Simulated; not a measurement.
Structure: a WS2 bilayer, stacking AB', at its r2SCAN+rVV10 minimum. The sheet's in-plane cell has a = 3.169 Å, b = 3.169 Å (γ = 120.0°), and its outermost atoms lie 9.95 Å apart along the normal. W is surrounded by 6 S at 2.41 Å; S is surrounded by 3 W at 2.41 Å.

```yaml
crystal:
  lattice:
    - [3.16885, 0.00000, 0.00000]
    - [-1.58443, 2.74431, 0.00000]
    - [0.00000, 0.00000, 43.90014]
  atoms:
    - { symbol: W, position: [0.33333, 0.66667, 0.24119] }
    - { symbol: S, position: [0.66667, 0.33333, 0.27679] }
    - { symbol: S, position: [0.66667, 0.33333, 0.20559] }
    - { symbol: W, position: [0.00000, 0.00000, 0.39662] }
    - { symbol: S, position: [0.66667, 0.33333, 0.43222] }
    - { symbol: S, position: [0.66667, 0.33333, 0.36102] }
```
The sheet repeats along a and b alone.

3 runs of a plane-wave code on this cell differ in the functional (and in the settings that go with it). Levels are in eV from each run's valence top; v1 is the last filled band, c1 the first empty one.

Run A, mean stress -2.1 N/m (compression positive):
```
point     v4     v3     v2     v1    c1    c2
    Γ  -2.07  -2.07  -0.46   0.00  4.15  4.15
    M  -1.77  -1.75  -1.43  -1.29  4.12  4.12
    K  -3.22  -2.89  -0.19  -0.19  2.82  2.82
```

Run B, mean stress -6.5 N/m (compression positive):
```
point     v4     v3     v2     v1    c1    c2
    Γ  -1.81  -1.81  -0.44   0.00  2.70  2.70
    M  -1.43  -1.40  -1.17  -1.03  2.65  2.66
    K  -2.67  -2.37  -0.22  -0.22  1.61  1.61
```

Run C, mean stress -0.3 N/m (compression positive):
```
point     v4     v3     v2     v1    c1    c2
    Γ  -2.03  -2.03  -0.44   0.00  3.43  3.43
    M  -1.71  -1.68  -1.34  -1.21  3.39  3.39
    K  -3.06  -2.74  -0.22  -0.22  2.20  2.20
```

**Question.** Match the runs to LDA, r2SCANh, PBE0.

**Answer.** A is PBE0, B is LDA, C is r2SCANh. In order of the gap: LDA 1.61, r2SCANh 2.20, PBE0 2.82 eV.

Spin-unpolarised throughout. Whether this structure exists isn't addressed.

Spin-orbit coupling is left out, which matters wherever the heavy atoms make up the band edges.

The stress of a hybrid is loosely converged in these runs.

The meshes of the hybrids are coarse, so their gaps aren't converged to the digits shown.

Time and hardware: 6 timed runs behind this (inputs of 6 atoms) needed 2.4 s to 3.8 min of wall time each (median 34 s), on 4 threads of AMD EPYC 9R45 (Zen 5). Among them: LDA single point, 2.4 s; PBE band structure, 3.1 s; r2SCAN+rVV10 relaxation, 47 s; PBE0 single point, 73 s; r2SCANh single point, 3.8 min. Launch command: `dft run input.yaml --threads 4 --pin off --max-ram 5529MiB --backend cpu --events-out ev --progress --plain --runs-dir out`. This isn't a like-for-like benchmark. The hosts were shared, so the times are rough. The program was a development build.
